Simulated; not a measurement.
**Hg2H3F: a bulk modulus from differences**

The cell was found from a proposed guess, not taken from experiment.

These are results of an electronic-structure code, DFT PBE, scalar-relativistic, plane waves, PAW, not measurements. Cutoff 420 eV, Γ-centred 6×6×4 mesh (6-atom cell), Gaussian smearing of 0.02 eV, no spin polarisation.

```xyz
6
Lattice="4.1955 0.0000 0.0000 0.0000 4.1955 0.0000 0.0000 0.0000 7.6264" Properties=species:S:1:pos:R:3 pbc="T T T"
Hg    0.0000    0.0000    0.0775
Hg    2.0977    2.0977    1.7769
H     2.0977    2.0977    5.0361
H     2.0977    2.0977    5.7885
H     0.0000    0.0000    5.0912
F     0.0000    0.0000    4.1482
```

The cell was set to several volumes, with shape and atoms relaxed at each where symmetry leaves them free. Pressure is positive in compression, and energies count from the lowest row.

```tsv
row	V (Å³/atom)	P (GPa)	ΔE (meV/atom)	gap on mesh (eV)
1	19.689	0.48	4.1	2.25
2	20.360	?	?	?
3	21.031	0.21	1.2	2.51
4	21.702	0.11	0.6	2.50
5	22.373	0.02	0.3	2.55
6	23.045	-0.04	0.0	2.38
7	23.716	-0.09	0.2	2.34
8	24.611	-0.14	0.8	2.31
```

Question: Find B = −V·ΔP/ΔV from rows 5 and 7 and from rows 1 and 3, and from the two its slope B′ and its value B0 at zero pressure.

Answer: Rows 5 and 7 give −(22.373 + 23.716)/2 × (-0.09 − (0.02))/(23.716 − 22.373) = 1.9 GPa at a mean pressure of -0.03 GPa. Rows 1 and 3 give −(19.689 + 21.031)/2 × (0.21 − (0.48))/(21.031 − 19.689) = 4.1 GPa at a mean pressure of 0.34 GPa. So B′ = (4.1 − 1.9)/(0.34 − (-0.03)) = 5.95 and B0 = 1.9 − 5.95 × (-0.03) = 2.1 GPa. A third-order Birch–Murnaghan fit to all the energies gives B0 = 2.0 GPa and B′ = 5.9.

Question: Estimate the pressure and energy of row 2.

Answer: From row 6, V0 = 23.045 × (1 + (-0.04)/2.1) = 22.606 Å³/atom. Murnaghan's form P = (B0/B′)·[(V0/V)^B′ − 1] gives (2.1/5.95) × [(22.606/20.360)^5.95 − 1] = 0.30 GPa; the computed pressure is 0.34 GPa, so the estimate is off by -0.04 GPa. The work of compression from row 3, with the mean of the two pressures, gives ΔE = 1.2 + (0.30 + 0.21)/2 × (21.031 − 20.360)/160.2 × 1000 = 2.3 meV/atom (1 eV/Å³ = 160.2 GPa); the computed value is 2.4 meV/atom.

Question: Fit the gap against pressure through the other rows and estimate it at the computed pressure of row 2.

Answer: Over the 7 rows the mean pressure is 0.0786 GPa and the mean gap is 2.406 eV. The sums of products of deviations are S_xx = 0.2731 and S_xy = -0.01924, so the slope is -0.01924/0.2731 = -0.07045 (r = -0.13, rms misfit 0.11 eV). At 0.34 GPa the line gives 2.406 + (-0.07045) × (0.34 − 0.0786) = 2.39 eV. The computed value is 2.45 eV, so the line is off by -0.06 eV, less than the largest miss among the fitted rows (0.14 eV). The rows follow a line poorly: the gap bends, or the lowest transition changes along the series.

No dispersion correction is applied, so the spacing and binding between layers, chains or molecules are poorly described. These runs have no spin–orbit coupling, which can matter for Hg. Kohn–Sham gaps at this level usually fall short of measured ones. The missing spin–orbit coupling can work the other way here. All volumes keep the k mesh of the relaxed cell. A later test with randomly moved atoms came back to the same energy, though modes that don't fit the test's cell weren't probed.

Wall time of the runs with 6 atoms in the input, where recorded: PBE cell relaxation (2 runs), 17 to 28 s each; PBE fixed-volume relaxation (7 runs), 31 s to 1.8 min each. They ran on one thread of Intel Xeon Platinum 8488C (Sapphire Rapids). Launch command: `dft run input.yaml --threads 1 --pin off --max-ram 2560MiB --backend cpu --events-out ev --progress --plain --runs-dir out`. The times give a sense of scale, and aren't a controlled comparison. The hosts were shared, so the times are rough. The program was a development build.
